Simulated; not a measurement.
# TaAl3 from its elements: all-electron against pseudopotential results

```
Ta Al
1.0
    -1.91452    1.91452    4.25195
     1.91452   -1.91452    4.25195
     1.91452    1.91452   -4.25195
Ta Al
1 3
Cartesian
  0.0000 0.0000 4.2520
  0.0000 0.0000 0.0000
  0.0000 1.9145 2.1260
  1.9145 0.0000 2.1260
```

The cell comes from a relaxation on PAW files under the same functional, begun from a database entry that needn't be the ground state.

Level of theory: DFT with PBEsol, scalar-relativistic, in the program; a Γ-centred 13×13×13 k mesh, Fermi–Dirac smearing of 0.05 eV, no spin polarisation. LAPW: all electrons, basis error target 0.5 meV/atom; PAW: frozen-core files, cutoff 420 eV; crystal datasets: all electrons, by PAW datasets that the program makes for each cell.

The elements are taken as Al fcc, Ta bcc, each relaxed on PAW files under the same functional and computed by the same method as the compound; zero-point and thermal terms are left out.

Spin–orbit coupling is left out, which matters for the heavy atoms. The PAW files were made under PBE.

What is the formation energy by LAPW, and how far do the other methods lie from it?

-0.319 eV/atom; PAW +1.9 meV/atom; crystal datasets 0.0 meV/atom. The compound is bound against these elements; other compounds of the system weren't compared.

Give the LAPW value for one formula unit in kJ/mol.

-0.319 eV/atom × 4 atoms × 96.485 kJ/(mol·eV) = -123.1 kJ/mol, at zero temperature and without zero-point motion.

Cost: 3 timed runs behind this (inputs of 4 atoms) needed 14 s to 2.6 min of wall time each, on one thread of Arm Neoverse V1. Launch command: `dft run input.yaml --threads 1 --pin off --max-ram 3072MiB --backend cpu --events-out ev --progress --plain --runs-dir out`. The hosts were shared, so the times are rough. The program was a development build.
